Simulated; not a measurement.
The cell below belongs to a search over invented structures; it isn't taken from experiment.

Input and command of a plane-wave DFT calculation:

```yaml
crystal:
  lattice:
    - [3.85790969, 0.0, 0.0]
    - [-1.92895484, 3.34104779, 0.0]
    - [0.0, 0.0, 13.00062731]
  atoms:
    - { symbol: Co, position: [0.33333333, 0.66666667, 0.125], spin: 3.0 }
    - { symbol: Co, position: [0.66666667, 0.33333333, 0.625], spin: 3.0 }
    - { symbol: Co, position: [0.33333333, 0.66666667, 0.375], spin: 3.0 }
    - { symbol: Co, position: [0.66666667, 0.33333333, 0.875], spin: 3.0 }
    - { symbol: Te, position: [0.0, 0.0, 0.0] }
    - { symbol: Te, position: [0.0, 0.0, 0.5] }
    - { symbol: Te, position: [0.33333333, 0.66666667, 0.75] }
    - { symbol: Te, position: [0.66666667, 0.33333333, 0.25] }
basis:
  ecutwfc: 420
kpoints:
  mp_grid: { grid: [5, 5, 2] }
hamiltonian:
  xc: pbe
scf:
  occupations: { method: gaussian, width: 0.2 }
  lower_state_search: "off"
output:
  forces: true
  stress: true
  eigenvalues: true
  populations: true
magnetization:
  spin_polarized: true
relax:
  adjacent_minimum: "off"
  f_tol: 0.08
  max_steps: 16
  cell: { stress_tol: 0.8 }
```

```bash
dft run input.yaml --threads 1 --pin off --max-ram 2560MiB --backend cpu --events-out ev --progress --plain --runs-dir out
```

Processor: Arm Neoverse V1, 1 thread, on a host shared with other jobs.

Problem. Estimate time, memory and problem size.

Solution. About 3.2 min, peak memory 0.61 GiB. It solves 87 bands at 10 k points (after reduction by symmetry) with about 2823 plane waves (on the last cell), in 80 SCF iterations over 6 ionic steps.
